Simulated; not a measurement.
## Energy ranking of TmCoAu3 structures

Level of theory: DFT PBE, scalar-relativistic, plane waves, PAW, and for the lanthanide a 4f-in-core norm-conserving potential. All cells share a 690 eV cutoff and Γ-centred k meshes spaced at most about 0.3 Å⁻¹ (about 0.25 or finer for metals, 2π included). Spin is collinear.

The zero of energy is the elements' standard structures at the same level; no fitted shifts are applied.

All energies are static (0 K, no zero-point motion). The comparison covers the computed candidates alone. These runs have no spin–orbit coupling, which can matter for Au. Another magnetic order may lie lower.

Invented guesses were relaxed alike, and ends that match in structure, energy and magnetic state were merged. ΔE counts from the first row. Coordination counts all near atoms (those within 1.25 times the shortest distance at each site; a plus sign parts nearer from farther groups; a slash parts the counts of unlike sites). The ends were matched against large subsets of the Crystallography Open Database and the Materials Project, so a missing match doesn't prove that a structure is unreported.

```json
{"#": "1", "reached from": "BaMoO3 type (Pm-3m)", "type and space group": "antiperovskite, Pm-3m (No. 221)", "atoms": "5", "Å³/atom": "21.7", "coordination": "Tm 12+8, Co 6, Au 2", "ΔE (meV/atom)": "0", "gap on mesh (eV)": "0.00", "moments": "parallel, 1.6 μB", "in databases": "no match"}
{"#": "2", "reached from": "random cell", "type and space group": "P4/mmm (No. 123)", "atoms": "5", "Å³/atom": "28.6", "coordination": "Tm 2, Co 4, Au 4/6", "ΔE (meV/atom)": "449", "gap on mesh (eV)": "0.00", "moments": "parallel, 2.1 μB", "in databases": "no match"}
{"#": "3", "reached from": "ZnFe3C type (Pm-3m)", "type and space group": "antiperovskite, Pm-3m (No. 221)", "atoms": "5", "Å³/atom": "29.9", "coordination": "Tm 6, Co 12+8, Au 2", "ΔE (meV/atom)": "842", "gap on mesh (eV)": "0.00", "moments": "parallel, 2.3 μB", "in databases": "no match"}
```

The lowest: Space group Pm-3m (No. 221), cubic, a = 4.768 Å. Tm has 12 Au at 3.37 Å; around Co lie 6 Au at 2.38 Å; around Au lie 2 Co at 2.38 Å, 4 Tm at 3.37 Å and 8 Au at 3.37 Å. Its energy over the elements is +0.10 eV/atom. The separate elements lie lower, so it is unstable against them. An observed structure of this formula, if there is one, may be missing.

Space group Pm-3m (No. 221). a = 4.768 Å, b = 4.768 Å, c = 4.768 Å, α = 90.00°, β = 90.00°, γ = 90.00°
```
atom  site  symmetry       x       y       z
  Tm    1b      m-3m  0.5000  0.5000  0.5000
  Co    1a      m-3m  0.0000  0.0000  0.0000
  Au    3d    4/mm.m  0.0000  0.5000  0.0000
```

The second: Space group P4/mmm (No. 123), tetragonal, a = 5.232 Å, c = 5.217 Å. Tm is surrounded by 2 Au at 2.61 Å; Co has 4 Au at 2.62 Å; around Au on a site of symmetry mmm lie 2 Au at 2.62 Å and 2 Co at 2.62 Å; Au on a site of symmetry 4/mmm is surrounded by 2 Tm at 2.61 Å and 4 Au at 2.62 Å. Counting all near atoms, the first has Tm 12+8, Co 6, Au 2 and the second has Tm 2, Co 4, Au 4/6. Cells relaxed within their symmetry can be saddle points. Some candidate types were left out of the draw beforehand, so a known form may be missing.

The lanthanide is trivalent by construction, without f bands, f moments or other valences. The reference runs of the other elements, and any phases without the lanthanide, used 420 eV, which shifts energies against them by under 10 meV/atom. The lanthanide's reference is the lowest of its hcp, dhcp and fcc cells.
